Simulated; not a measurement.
## LaAgSn: reading a single point

```
CELL_PARAMETERS angstrom
2.39278 4.14442 0.00000
-2.39278 4.14442 0.00000
0.00000 0.00000 8.28989
ATOMIC_POSITIONS crystal
Sn 0.33330 0.33340 0.45820
Sn 0.66660 0.66670 0.95820
Ag 0.33330 0.33340 0.00140
Ag 0.66660 0.66670 0.50140
La 0.00000 0.00000 0.25000
La 0.00000 0.00000 0.75000
```

The numbers come from plane-wave PAW DFT: PBE, no spin polarisation, 420 eV, 6×6×3 Γ-centred k points, fermi-dirac occupations (width 0.0162 eV). Nothing was relaxed.

Problem. What do density and ELF say about some of the short contacts?

Solution. Sn–Ag at 2.79 Å: least valence density 0.31 e/Å³ and ELF 0.34 there. Sn–La at 3.26 Å: least valence density 0.17 e/Å³ and ELF 0.23 there. La–Ag at 3.45 Å: least valence density 0.11 e/Å³ and ELF 0.11 there. Both are smooth PAW fields, read partly inside the augmentation spheres.

Problem. Which atom feels the largest force, and which way?

Solution. The largest is on La5 (and as large on other atoms): 0.52 eV/Å, components (0.00, 0.00, -0.52). It makes 122° with the line to a nearest neighbour, Sn1 at 3.26 Å.

Problem. How is the charge shared?

Solution. Bader charges in e: La +1.42, Ag -0.67, Sn -0.74. In the mean La gives up most and Sn takes most.

Problem. Is there a gap?

Solution. It is a metal, with about 0.51 states/eV a cell as the mean within 0.25 eV of the Fermi level, mostly La d (54 %) and Sn p (24 %).

Problem. Is it stable against the elements?

Solution. -0.63 eV an atom against the elements' usual phases (free molecules for gases, crystals otherwise, with no correction for O₂ or N₂), so it is bound against them; other compounds may still compete. Relaxing would lower it.

Problem. Is the cell too large or too small?

Solution. The pressure is 0.5 GPa (compression positive), so with the atoms held at these fractions the cell is close to zero pressure. The principal stresses -1.0, 1.2, 1.2 GPa differ, so its shape would change too.

Origin: a known structure type with other elements, at an estimated volume, so it need not be a known compound. Caveats: f levels without a U or exact exchange are poorly placed.

The run behind this (6 atoms in its input) needed 51 s on one thread (processor not recorded). The program was a development build.
